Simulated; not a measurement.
Computed with an electronic-structure code, DFT PBE, scalar-relativistic, plane waves, PAW. All cells share a 420 eV cutoff and Γ-centred k meshes spaced at most about 0.3 Å⁻¹ (about 0.25 or finer for metals, 2π included). No spin polarisation.

All energies are static (0 K, no zero-point motion).

**Question.** Order these relaxed structures of Sc2F3 by energy, lowest first, with the energy over the lowest of them.
1.

```
CELL_PARAMETERS angstrom
6.11591 -1.64803 0.00000
6.11591 1.64803 0.00000
-3.60630 0.00000 7.23385
ATOMIC_POSITIONS crystal
Sc 0.64079 0.64079 0.30052
Sc 0.35921 0.35921 0.69948
Sc 0.90345 0.90345 0.06108
Sc 0.09655 0.09655 0.93892
F 0.16923 0.16923 0.50991
F 0.83077 0.83077 0.49009
F 0.45608 0.45608 0.25652
F 0.27819 0.27819 0.89336
F 0.54392 0.54392 0.74348
F 0.72181 0.72181 0.10664
```

2.

```
CELL_PARAMETERS angstrom
3.81117 0.00000 0.00000
0.00000 3.81117 0.00000
0.00000 0.00000 10.56529
ATOMIC_POSITIONS crystal
Sc 0.50000 0.00000 0.10158
Sc 0.50000 0.00000 0.60158
Sc 0.00000 0.50000 0.39842
Sc 0.00000 0.50000 0.89842
F 0.75000 0.75000 0.75000
F 0.25000 0.25000 0.75000
F 0.75000 0.25000 0.25000
F 0.25000 0.75000 0.25000
F 0.00000 0.00000 0.00000
F 0.50000 0.50000 0.50000
```

3.

```
CELL_PARAMETERS angstrom
4.66283 0.00000 0.00000
-2.33142 4.03813 0.00000
0.00000 0.00000 5.88866
ATOMIC_POSITIONS crystal
Sc 0.00000 0.00000 0.23329
Sc 0.00000 0.00000 0.76671
F 0.32466 0.32466 0.00000
F 0.67534 0.00000 0.00000
F 0.00000 0.67534 0.00000
```

4.

```
CELL_PARAMETERS angstrom
3.08387 -3.28194 0.00000
3.08387 3.28194 0.00000
0.00000 0.00000 4.06639
ATOMIC_POSITIONS crystal
Sc 0.00000 0.50000 0.00000
Sc 0.50000 0.00000 0.00000
F 0.00000 0.50000 0.50000
F 0.50000 0.00000 0.50000
F 0.00000 0.00000 0.00000
```

**Answer.** 1 (0 meV/atom), 4 (259 meV/atom), 2 (288 meV/atom), 3 (703 meV/atom). Forms: cell 1 C2/m; cell 4 Cmmm; cell 2 P4_2/n; cell 3 P-62m. Counting F atoms around Sc (those within 1.25 times the shortest such distance or 1.15 times the sum of covalent radii, 1.27 where that leaves under three; a plus sign parts nearer from farther groups): cell 1 has Sc 5; cell 4 has Sc 2+2; cell 2 has Sc 4; cell 3 has Sc 3. All come from invented guesses.

The k mesh leaves some 4 meV/atom of noise in the energy of each metallic cell. Weakly bound directions are ill-defined at this level, which has no dispersion term (P-62m), and this can change margins and order among such cells. In Cmmm, P-62m an odd number of electrons in the primitive cell allows no gap without spin; a larger cell or a magnetic state could open one. A magnetic state wasn't ruled out in cells without spin, among them Cmmm, P-62m. Cells relaxed within their symmetry can be saddle points. Some structure types and database cells were kept out of the candidates from the start, so a known form may be missing.
